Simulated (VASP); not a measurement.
# Si2Ni: relaxation of the atoms with PBEsol

The system is Si2Ni, a slab with vacuum.

```xyz
6
Lattice="3.8436 0.0000 0.0000 -1.9218 3.3287 0.0000 0.0000 0.0000 30.5183" Properties=species:S:1:pos:R:3 pbc="T T T"
Si    1.9218    1.1096   12.9497
Si   -1.9218    3.3287   14.4894
Si    0.0000    2.2191   16.0290
Si    1.9218    1.1096   17.5686
Ni    0.0000    2.2191   13.7195
Ni   -1.9218    3.3287   16.7987
```

The cell was built by a generator and needn't be a form met in nature.

- Program: VASP 6.6.1
- Task: relaxation of the atoms
- Functional: PBEsol
- Potentials or basis: VASP PAW PBE potentials, release 64 (Si, Ni)
- Cutoff: 520 eV
- k mesh: 10 × 10 × 1
- Occupations: methfessel-paxton, width 0.1 eV
- Spin: no spin polarisation
- Dipole correction: yes
- Further INCAR settings: ALGO = Fast; EDIFF = 1e-06; IBRION = 2; EDIFFG = -0.02; NSW = 90

| Item | Value |
| --- | --- |
| Energy gained by relaxing | 19.9 meV/atom |
| Ionic steps | 9 |
| Largest force after relaxing | 0.015 eV/Å |
| Band gap on the k mesh | none (metal or under the smearing width) |

Forces in eV/Å, atoms in the order of the input:
```
Si   0.000  0.000 -0.015
Si   0.000  0.000  0.012
Si   0.000  0.000 -0.012
Si   0.000  0.000  0.015
Ni   0.000  0.000 -0.014
Ni   0.000  0.000  0.014
```

Step by step:
```
step  energy change (eV)  largest force (eV/Å)  pressure (GPa)
   1              0.0000                0.6418           -1.60
   2             -0.0544                0.4721           -1.47
   3             -0.0915                0.3067           -1.21
   4             -0.0918                0.3160           -1.19
   5             -0.1083                0.1542           -1.03
   6             -0.1173                0.0925           -0.78
   7             -0.1173                0.0904           -0.78
   8             -0.1195                0.0288           -0.74
   9             -0.1196                0.0150           -0.73
```

Final structure:
```xyz
6
Lattice="3.8436 0.0000 0.0000 -1.9218 3.3287 0.0000 0.0000 0.0000 30.5183" Properties=species:S:1:pos:R:3 pbc="T T T"
Si    1.9218    1.1096   13.0980
Si    0.0000    0.0000   14.4334
Si    0.0000    2.2191   16.0850
Si    1.9218    1.1096   17.4203
Ni    0.0000    2.2191   13.7549
Ni    3.8436    0.0000   16.7633
```

Levels at points of the mesh, in eV from the Fermi level:
| k point | band 14 | band 15 | band 16 | band 17 | band 18 | band 19 | band 20 | band 21 | band 22 |
| --- | --- | --- | --- | --- | --- | --- | --- | --- | --- |
| (0.00, 0.00, 0.00) | -2.00 | -0.14 | -0.14 | 1.24 | 1.29 | 1.38 | 1.38 | 1.70 | 2.27 |
| (0.50, 0.00, 0.00) | -2.89 | -2.79 | -2.15 | -1.93 | -1.45 | 0.00 | 0.47 | 1.60 | 2.19 |

Wall time 8.7 min on 1 thread of Intel(R) Xeon(R) 6975P-C (Granite Rapids), with other jobs on the host, peak memory 0.59 GiB.

Caveat: the PAW data sets were made with another functional, which shifts forces and pressure a little. Spin polarisation is off, so any magnetic state and its effect on volume and gap are missing.
